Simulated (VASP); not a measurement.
# C4F in VASP: further runs, part 2 of 2

VASP 6.6.1. The steps go on from the part before.

### Step 3. Single point, PBE+D3(BJ)

The input, INCAR:

```
PREC = Accurate ; ENCUT = 520
EDIFF = 1E-6 ; ISMEAR = 0
SIGMA = 0.1 ; LREAL = False
LASPH = True ; NELM = 100
ALGO = Normal ; ISIF = 2
LWAVE = False ; LCHARG = False
LDIPOL = True ; IDIPOL = 3
DIPOL = 0.5 0.5 0.256 ; GGA = PE
IVDW = 12 ; NBANDS = 34
```

The input, KPOINTS:

```
Automatic mesh
0
Gamma
  6 6 1
```

The input, POSCAR:

```
C4F
1.0
    4.9314379192      0.0000000000      0.0000000000
   -2.4657189596      4.2707505152      0.0000000000
    0.0000000000      0.0000000000     18.0000000000
C F
8 2
Direct
    0.1666666667      0.3333333333      0.2222222222
    0.1666666667      0.8333333333      0.2222222222
    0.6666666667      0.3333333333      0.2222222222
    0.6666666667      0.8333333333      0.2222222222
    0.3333333333      0.1666666667      0.2222222222
    0.3333333333      0.6666666667      0.2222222222
    0.8333333333      0.1666666667      0.2222222222
    0.8333333333      0.6666666667      0.2222222222
    0.3661647960      0.5000000000      0.3888888889
    0.6338352040      0.5000000000      0.3888888889
```

Potentials or basis: VASP PAW PBE potentials, release 64 (C, F).

Command:

```
$ cat potpaw_PBE.64/C/POTCAR potpaw_PBE.64/F/POTCAR > POTCAR
$ mpirun -np 1 vasp_std > vasp.out
```

OUTCAR:

```text
PREC = Accurate
   ENCUT = 520
   EDIFF = 1E-6
   ISMEAR = 0
   LREAL = False
   LASPH = True
   NELM = 100
   ISIF = 2
   GGA = PE
   IVDW = 12
 IVDW          = 12

 ion  position               nearest neighbor table
   1  0.167  0.333  0.222-   5 1.42   6 1.42   7 1.42
   2  0.167  0.833  0.222-   6 1.42   5 1.42   8 1.42
   3  0.667  0.333  0.222-   7 1.42   8 1.42   5 1.42
   4  0.667  0.833  0.222-   8 1.42   7 1.42   6 1.42
   5  0.333  0.167  0.222-   1 1.42   2 1.42   3 1.42
   6  0.333  0.667  0.222-   2 1.42   1 1.42   4 1.42
   7  0.833  0.167  0.222-   3 1.42   4 1.42   1 1.42
   8  0.833  0.667  0.222-   4 1.42   3 1.42   2 1.42
   9  0.366  0.500  0.389-  10 1.32
  10  0.634  0.500  0.389-   9 1.32

  LATTYP: Found a hexagonal cell.
 ALAT       =     4.9314379192
 C/A-ratio  =     3.6500510186

  Lattice vectors:

 A1 = (   4.9314379192,   0.0000000000,   0.0000000000)
 A2 = (  -2.4657189596,   4.2707505152,   0.0000000000)
 A3 = (   0.0000000000,   0.0000000000,  18.0000000000)

Analysis of symmetry for initial positions (statically):
[... 670 lines left out ...]
     33       4.2579      0.00000
     34       4.4704      0.00000

------------------------ aborting loop because EDIFF is reached ----------------------------------------

 vacuum level on the upper side and lower side of the slab       (xc-potential included)         0.043        -0.116

 Edisp (eV)   -0.80506

 E8    (eV) :    -0.2446

  FORCE on cell =-STRESS in cart. coord.  units (eV):
  Direction    XX          YY          ZZ          XY          YZ          ZX
  --------------------------------------------------------------------------------------
  -------------------------------------------------------------------------------------
  Total       7.18247     0.10253     0.34795     0.00000     0.00000     0.00000
  in kB      30.35526     0.43334     1.47054     0.00000     0.00000     0.00000
  external pressure =       10.75 kB  Pullay stress =        0.00 kB

 VOLUME and BASIS-vectors are now :
 -----------------------------------------------------------------------------
  energy-cutoff  :      520.00
  volume of cell :      379.10
      direct lattice vectors                 reciprocal lattice vectors
     4.931437919  0.000000000  0.000000000     0.202780612  0.117075441  0.000000000
    -2.465718960  4.270750515  0.000000000     0.000000000  0.234150882  0.000000000
     0.000000000  0.000000000 18.000000000     0.000000000  0.000000000  0.055555556

 POSITION                                       TOTAL-FORCE (eV/Angst)
 -----------------------------------------------------------------------------------
      0.00000      1.42358      4.00000        -0.001921     -0.009871     -0.035968
     -1.23286      3.55896      4.00000        -0.000000     -0.008921      0.000973
      2.46572      1.42358      4.00000         0.001921     -0.009871     -0.035968
      1.23286      3.55896      4.00000        -0.000000     -0.009671     -0.015108
      1.23286      0.71179      4.00000         0.000000      0.009671     -0.015108
     -0.00000      2.84717      4.00000        -0.001921      0.009871     -0.035968
      3.69858      0.71179      4.00000         0.000000      0.008921      0.000973
      2.46572      2.84717      4.00000         0.001921      0.009871     -0.035968
      0.57286      2.13538      7.00000        -5.406174      0.000000      0.086071
      1.89286      2.13538      7.00000         5.406174      0.000000      0.086071
 -----------------------------------------------------------------------------------
    total drift:                                0.000000     -0.000000      0.001614

  FREE ENERGIE OF THE ION-ELECTRON SYSTEM (eV)
  ---------------------------------------------------
  free  energy   TOTEN  =       -77.9357202877 eV

  energy  without entropy=      -77.9271256576  energy(sigma->0) =      -77.93142297

 vacuum level on the upper side and lower side of the slab         2.142         1.919
```

OSZICAR:

```text
N       E                     dE             d eps       ncg     rms          rms(c)
DAV:   1     0.415592432415E+03    0.41559E+03   -0.18449E+04   924   0.105E+03
DAV:   2    -0.216222888246E+02   -0.43721E+03   -0.41456E+03  1290   0.262E+02
DAV:   3    -0.816480707214E+02   -0.60026E+02   -0.59613E+02  1084   0.107E+02
[... 15 lines left out ...]
DAV:  19    -0.771306326760E+02   -0.47897E-04   -0.15994E-06   894   0.405E-03    0.914E-04
DAV:  20    -0.771306516972E+02   -0.19021E-04   -0.43285E-07   754   0.232E-03    0.857E-04
DAV:  21    -0.771306550986E+02   -0.34014E-05   -0.56897E-08   646   0.929E-04    0.589E-04
DAV:  22    -0.771306565962E+02   -0.14976E-05   -0.21217E-08   620   0.580E-04    0.543E-04
DAV:  23    -0.771306570753E+02   -0.47908E-06   -0.93434E-09   646   0.469E-04
   1 F= -.77935720E+02 E0= -.77931423E+02  d E =-.859463E-02
```

stdout:

```text
POSCAR found type information on POSCAR C F
 POSCAR found :  2 types and      10 ions
 scaLAPACK will be used
 LDA part: xc-table for (Slater+PW92), standard interpolation
 POSCAR, INCAR and KPOINTS ok, starting setup
 FFT: planning ... GRIDC
 FFT: planning ... GRID_SOFT
 FFT: planning ... GRID
 WAVECAR not read
 entering main loop
```

Wall time 3.8 min (1 thread of AMD EPYC 9R45 (Zen 5), shared host); peak memory 0.51 GiB.

What came out:

| Item | Value |
| --- | --- |
| Free energy | -77.9357 eV |
| Largest force | 5.407 eV/Å |
| Band gap on the k mesh | none (metal or under the smearing width) |
| Dispersion energy per atom | -0.081 eV |

Forces in eV/Å, atoms in the order of the input:
```
C   -0.002 -0.010 -0.036
C    0.000 -0.009  0.001
C    0.002 -0.010 -0.036
C    0.000 -0.010 -0.015
C    0.000  0.010 -0.015
C   -0.002  0.010 -0.036
C    0.000  0.009  0.001
C    0.002  0.010 -0.036
F   -5.406  0.000  0.086
F    5.406  0.000  0.086
```

Levels at points of the mesh, in eV from the Fermi level:
| k point | band 19 | band 20 | band 21 | band 22 | band 23 | band 24 | band 25 | band 26 | band 27 | band 28 |
| --- | --- | --- | --- | --- | --- | --- | --- | --- | --- | --- |
| (0.00, 0.00, 0.00) | -3.04 | -3.04 | -2.35 | -2.35 | -2.31 | 0.54 | 1.68 | 1.69 | 1.70 | 3.37 |
| (0.50, 0.00, 0.00) | -5.05 | -4.58 | -4.56 | -2.71 | -2.71 | 0.12 | 2.82 | 2.83 | 5.40 | 5.41 |
| (0.00, 0.50, 0.00) | -5.05 | -4.60 | -4.53 | -2.73 | -2.68 | 0.53 | 2.82 | 2.83 | 5.20 | 5.53 |

### Step 4. Single point, PBE+D3(BJ)

The input, INCAR:

```
PREC = Accurate ; ENCUT = 520
EDIFF = 1E-6 ; ISMEAR = 0
SIGMA = 0.1 ; LREAL = False
LASPH = True ; NELM = 80
ALGO = Normal ; ISIF = 2
LWAVE = False ; LCHARG = True
LDIPOL = True ; IDIPOL = 3
DIPOL = 0.5 0.5 0.238 ; GGA = PE
IVDW = 12 ; LELF = True
LVHAR = True ; LVACPOTAV = True
NBANDS = 34
```

The input, KPOINTS:

```
regular mesh
0
Gamma
  6 6 1
```

Changes to POSCAR since step 3:

```diff
@@ -16,3 +16,3 @@
     0.8333333333      0.6666666667      0.2222222222
-    0.3661647960      0.5000000000      0.3888888889
-    0.6338352040      0.5000000000      0.3888888889
+    0.3560257654      0.5000000000      0.3022222222
+    0.6439742346      0.5000000000      0.3022222222
```

Potentials or basis: VASP PAW PBE potentials, release 64 (C, F).

Command:

```
$ cat potpaw_PBE.64/C/POTCAR potpaw_PBE.64/F/POTCAR > POTCAR
$ mpirun -np 1 vasp_std > vasp.out
```

OUTCAR:

```text
PREC = Accurate
   ENCUT = 520
   EDIFF = 1E-6
   ISMEAR = 0
   LREAL = False
   LASPH = True
   NELM = 80
   ISIF = 2
   GGA = PE
   IVDW = 12
 IVDW          = 12

 ion  position               nearest neighbor table
   1  0.167  0.333  0.222-   5 1.42   6 1.42   7 1.42   9 1.69
   2  0.167  0.833  0.222-   6 1.42   5 1.42   8 1.42
   3  0.667  0.333  0.222-   7 1.42   8 1.42   5 1.42  10 1.69
   4  0.667  0.833  0.222-   8 1.42   7 1.42   6 1.42
   5  0.333  0.167  0.222-   1 1.42   2 1.42   3 1.42
   6  0.333  0.667  0.222-   2 1.42   1 1.42   4 1.42   9 1.69
   7  0.833  0.167  0.222-   3 1.42   4 1.42   1 1.42
   8  0.833  0.667  0.222-   4 1.42   3 1.42   2 1.42  10 1.69
   9  0.356  0.500  0.302-  10 1.42   1 1.69   6 1.69
  10  0.644  0.500  0.302-   9 1.42   8 1.69   3 1.69

  LATTYP: Found a hexagonal cell.
 ALAT       =     4.9314379192
 C/A-ratio  =     3.6500510186

  Lattice vectors:

 A1 = (   4.9314379192,   0.0000000000,   0.0000000000)
 A2 = (  -2.4657189596,   4.2707505152,   0.0000000000)
 A3 = (   0.0000000000,   0.0000000000,  18.0000000000)

Analysis of symmetry for initial positions (statically):
=====================================================================
 Subroutine PRICEL returns:
 Original cell was already a primitive cell.

 Routine SETGRP: Setting up the symmetry group for a
 hexagonal supercell.

 Subroutine GETGRP returns: Found  4 space group operations
 (whereof  2 operations were pure point group operations)
 out of a pool of 24 trial point group operations.

The static configuration has the point symmetry C_2 .
 The point group associated with its full space group is C_2v.

Analysis of symmetry for dynamics (positions and initial velocities):
=====================================================================
 Subroutine PRICEL returns:
 Original cell was already a primitive cell.

 Routine SETGRP: Setting up the symmetry group for a
 hexagonal supercell.

 Subroutine GETGRP returns: Found  4 space group operations
 (whereof  2 operations were pure point group operations)
 out of a pool of 24 trial point group operations.

The dynamic configuration has the point symmetry C_2 .
 The point group associated with its full space group is C_2v.

 Subroutine INISYM returns: Found  4 space group operations
 (whereof  2 operations are pure point group operations),
 and found     1 'primitive' translations

----------------------------------------------------------------------------------------

                                     Primitive cell

  volume of cell :     379.0969

  direct lattice vectors                    reciprocal lattice vectors
     4.931437919  0.000000000  0.000000000     0.202780612  0.117075441  0.000000000
    -2.465718960  4.270750515  0.000000000     0.000000000  0.234150882  0.000000000
     0.000000000  0.000000000 18.000000000     0.000000000  0.000000000  0.055555556

  length of vectors
     4.931437919  4.931437919 18.000000000     0.234150882  0.234150882  0.055555556

  position of ions in fractional coordinates (direct lattice)
     0.166666667  0.333333333  0.222222222
     0.166666667  0.833333333  0.222222222
     0.666666667  0.333333333  0.222222222
     0.666666667  0.833333333  0.222222222
     0.333333333  0.166666667  0.222222222
     0.333333333  0.666666667  0.222222222
     0.833333333  0.166666667  0.222222222
     0.833333333  0.666666667  0.222222222
     0.356025765  0.500000000  0.302222222
     0.643974235  0.500000000  0.302222222

[... 63 lines left out ...]
   PREC   = accura    normal or accurate (medium, high low for compatibility)
   ISTART =      0    job   : 0-new  1-cont  2-samecut
   ICHARG =      2    charge: 1-file 2-atom 10-const
   ISPIN  =      1    spin polarized calculation?
   LNONCOLLINEAR =      F non collinear calculations
   LSORBIT =      F    spin-orbit coupling
   LASPH  =      T    aspherical Exc in radial PAW
   ENCUT  =  520.0 eV  38.22 Ry    6.18 a.u.   9.17  9.17 33.47*2*pi/ulx,y,z
   NELM   =     80;   NELMIN=  2; NELMDL= -5     # of ELM steps
   EDIFF  = 0.1E-05   stopping-criterion for ELM
   LREAL  =      F    real-space projection
   EDIFFG = 0.1E-04   stopping-criterion for IOM
   NSW    =      0    number of steps for IOM
   IBRION =     -1    ionic relax: 0-MD 1-quasi-New 2-CG
   NFREE  =      0    steps in history (QN), initial steepest desc. (CG)
   ISIF   =      2    stress and relaxation
   ISYM   =      2    0-nonsym 1-usesym 2-fastsym
   POTIM  = 0.5000    time-step for ionic-motion
   TEBEG  =    0.0;   TEEND  =   0.0 temperature during run
   PSTRESS=    0.0 pullay stress
   NELECT =      46.0000    total number of electrons
   NUPDOWN=      -1.0000    fix difference up-down
   EMIN   =  10.00;   EMAX   =-10.00  energy-range for DOS
   EFERMI =   0.00;   METHOD = LEGACY
   ISMEAR =     0;   SIGMA  =   0.10  broadening in eV -4-tet -1-fermi 0-gaus
   EFERMI_NEDOS =   21; number of points for ismear=-14 and -15
   IALGO  =     38    algorithm
   IMIX   =      4    mixing-type and parameters
     AMIX     =   0.40;   BMIX     =  1.00
     AMIX_MAG =   1.60;   BMIX_MAG =  1.00
  volume/ion in A,a.u.               =      37.91       255.83
  Fermi-wavevector in a.u.,A,eV,Ry     =   0.810483  1.531591  8.937436  0.656883
  Thomas-Fermi vector in A             =   1.919667
   LORBIT       =      0    0 simple, 1 ext, 2 COOP (PROOUT), +10 PAW based schemes
   GGA     = PE    functional components
   LHFCALC =     F    Hartree Fock is set to
   AEXX    =    0.0000 exact exchange contribution
   IVDW    =    12    specifies the selected vdW correction
   LEPSILON=     F    determine dielectric tensor
   LRPA    =     F    only Hartree local field effects (RPA)
 non-spin polarized calculation
 Gauss-broadening in eV      SIGMA  =   0.10
  energy-cutoff  :      520.00
  volume of cell :      379.10
 maximum number of plane-waves:     10258
 NGX is ok and might be reduce to    40
   NGX = 19   NGY = 19   NGZ = 67

 dipolmoment           0.000000      0.000000     -0.002113 electrons x Angstroem

 number of electron      45.9999989 magnetization

 dipolmoment           0.000000      0.000000      0.088882 electrons x Angstroem

 Free energy of the ion-electron system (eV)
  ---------------------------------------------------
  ext. energy  EPLUGINS =         0.00000000
  ---------------------------------------------------
  free energy    TOTEN  =       -69.66127231 eV

  energy without entropy =      -69.66121917  energy(sigma->0) =      -69.66124574

 E-fermi :  -2.5151     XC(G=0):  -2.8415

 val. band max:       -2.7341079533   @ k =   0.3333   0.3333   0.0000
 cond. band min:      -2.2818980921   @ k =   0.5000   0.3333   0.0000
 fundamental gap:      0.4522098612
 Fermi energy:        -2.5150709217

 k-point     1 :       0.0000    0.0000    0.0000
  band No.  band energies     occupation
      1     -31.8278      2.00000
      2     -26.7229      2.00000
      3     -22.2918      2.00000
      4     -17.6420      2.00000
      5     -17.1477      2.00000
      6     -16.9037      2.00000
[... 470 lines left out ...]
     33       4.5894      0.00000
     34       4.7947      0.00000

------------------------ aborting loop because EDIFF is reached ----------------------------------------

 Edisp (eV)   -0.77746

 E8    (eV) :    -0.2356

  FORCE on cell =-STRESS in cart. coord.  units (eV):
  Direction    XX          YY          ZZ          XY          YZ          ZX
  --------------------------------------------------------------------------------------
  -------------------------------------------------------------------------------------
  Total      27.46338    13.62289    24.91740     0.00000     0.00000     0.00000
  in kB     116.06849    57.57442   105.30842     0.00000     0.00000     0.00000
  external pressure =       92.98 kB  Pullay stress =        0.00 kB

 VOLUME and BASIS-vectors are now :
 -----------------------------------------------------------------------------
  energy-cutoff  :      520.00
  volume of cell :      379.10
      direct lattice vectors                 reciprocal lattice vectors
     4.931437919  0.000000000  0.000000000     0.202780612  0.117075441  0.000000000
    -2.465718960  4.270750515  0.000000000     0.000000000  0.234150882  0.000000000
     0.000000000  0.000000000 18.000000000     0.000000000  0.000000000  0.055555556

 POSITION                                       TOTAL-FORCE (eV/Angst)
 -----------------------------------------------------------------------------------
      0.00000      1.42358      4.00000        -1.044405     -2.526386     -2.519673
     -1.23286      3.55896      4.00000         0.000000      0.806442     -0.598918
      2.46572      1.42358      4.00000         1.044405     -2.526386     -2.519673
      1.23286      3.55896      4.00000        -0.000000      2.393354     -3.073660
      1.23286      0.71179      4.00000         0.000000     -2.393354     -3.073660
     -0.00000      2.84717      4.00000        -1.044405      2.526386     -2.519673
      3.69858      0.71179      4.00000         0.000000     -0.806442     -0.598918
      2.46572      2.84717      4.00000         1.044405      2.526386     -2.519673
      0.52286      2.13538      5.44000       -15.080980     -0.000000      8.711923
      1.94286      2.13538      5.44000        15.080980     -0.000000      8.711923
 -----------------------------------------------------------------------------------
    total drift:                                0.000000     -0.000000      0.000937

  FREE ENERGIE OF THE ION-ELECTRON SYSTEM (eV)
  ---------------------------------------------------
  free  energy   TOTEN  =       -70.4387290180 eV

  energy  without entropy=      -70.4386758748  energy(sigma->0) =      -70.43870245

 vacuum level on the upper side and lower side of the slab         2.490         1.727
```

Wall time 4 min (1 thread of AMD EPYC 9R45 (Zen 5), shared host); peak memory 0.52 GiB.

What came out:

* Free energy: -70.4387 eV
* Largest force: 17.416 eV/Å
* Band gap on the k mesh: 0.45 eV, indirect (least direct gap 0.63 eV)
* Dispersion energy per atom: -0.078 eV
* Ionisation potential of the upper face: 5.22 eV

Forces in eV/Å, atoms in the order of the input:
```
C    -1.044  -2.526  -2.520
C     0.000   0.806  -0.599
C     1.044  -2.526  -2.520
C     0.000   2.393  -3.074
C     0.000  -2.393  -3.074
C    -1.044   2.526  -2.520
C     0.000  -0.806  -0.599
C     1.044   2.526  -2.520
F   -15.081   0.000   8.712
F    15.081   0.000   8.712
```

A hybrid or GW would open this gap; PBE tends to underestimate it.
